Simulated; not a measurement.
Al4Sb3P, ordered on the zincblende lattice (Amm2) with 8 atoms a cell, relaxed with r2SCAN. Space group Amm2 (No. 38), orthorhombic; a = 4.242 Å, b = 8.493 Å, c = 12.002 Å in the conventional setting, 27.03 Å³ an atom. P is surrounded by 4 Al at 2.44–2.51 Å; Sb is surrounded by 4 Al at 2.61–2.69 Å; Sb is surrounded by 4 Al at 2.61–2.66 Å; Al is surrounded by 2 P at 2.51 Å and 2 Sb at 2.69 Å; Al is surrounded by 1 P at 2.44 Å and 3 Sb at 2.65–2.66 Å; Al is surrounded by 4 Sb at 2.61 Å.

```
CELL_PARAMETERS angstrom
4.24222 0.00000 0.00000
0.00000 4.24646 6.00093
0.00000 -4.24646 6.00093
ATOMIC_POSITIONS crystal
P 0.00000 0.99937 0.99937
Sb 0.50000 0.99859 0.50082
Sb 0.50000 0.50082 0.99859
Sb 0.00000 0.50211 0.50211
Al 0.50000 0.88829 0.88829
Al 0.00000 0.88480 0.35109
Al 0.00000 0.35109 0.88480
Al 0.50000 0.37494 0.37494
```

3 runs of a PAW code on this cell differ in the functional (and in the settings that go with it). Levels are in eV from each run's valence top; v1 is the last filled band, c1 the first empty one.

Run A, mean stress -0.2 GPa (compression positive):

| point | v4 | v3 | v2 | v1 | c1 | c2 |
| --- | --- | --- | --- | --- | --- | --- |
| Γ | -0.80 | -0.14 | -0.04 | 0.00 | 1.03 | 1.72 |
| Y | -1.39 | -1.38 | -1.14 | -0.90 | 2.05 | 2.26 |
| C₀ | -1.54 | -1.43 | -1.31 | -0.57 | 2.10 | 2.75 |
| Z | -3.21 | -2.95 | -1.70 | -0.92 | 2.90 | 3.48 |

Run B, mean stress -0.3 GPa (compression positive):

| point | v4 | v3 | v2 | v1 | c1 | c2 |
| --- | --- | --- | --- | --- | --- | --- |
| Γ | -0.82 | -0.15 | -0.04 | 0.00 | 1.68 | 2.38 |
| Y | -1.42 | -1.42 | -1.17 | -0.92 | 2.72 | 2.92 |
| C₀ | -1.53 | -1.47 | -1.34 | -0.57 | 2.77 | 3.42 |
| Z | -3.26 | -3.01 | -1.73 | -0.94 | 3.58 | 4.15 |

Run C, mean stress +1.2 GPa (compression positive):

| point | v4 | v3 | v2 | v1 | c1 | c2 |
| --- | --- | --- | --- | --- | --- | --- |
| Γ | -0.74 | -0.13 | -0.05 | 0.00 | 0.41 | 1.13 |
| Y | -1.29 | -1.28 | -1.05 | -0.84 | 1.40 | 1.65 |
| C₀ | -1.45 | -1.31 | -1.21 | -0.53 | 1.45 | 2.12 |
| Z | -2.98 | -2.72 | -1.56 | -0.85 | 2.19 | 2.77 |

**Question.** Match the runs to PBE, HSE06, PBE0.

**Answer.** A is HSE06, B is PBE0, C is PBE. In order of the gap: PBE 0.41, HSE06 1.03, PBE0 1.68 eV.

The calculation is spin-unpolarised, and the structure need not be a phase that has been made.

Spin-orbit coupling is left out, which matters wherever the heavy atoms make up the band edges.

The program warns that its thresholds are loose for a hybrid's stress.

The meshes of the hybrids are coarse, so their gaps aren't converged to the digits shown.

Wall time of the runs with 8 atoms in the input: PBE band structure, 14 s; PBE relaxation, 33 s; r2SCAN relaxation, 51 s; HSE06 single point, 77 s; PBE0 single point, 77 s. They ran on 4 threads of Arm Neoverse V2. Launch command: `dft run input.yaml --threads 4 --pin off --max-ram 6451MiB --backend cpu --events-out ev --progress --plain --runs-dir out`. Each time covers all that its run computed. The hosts were shared, so the times are rough. The program was a development build.
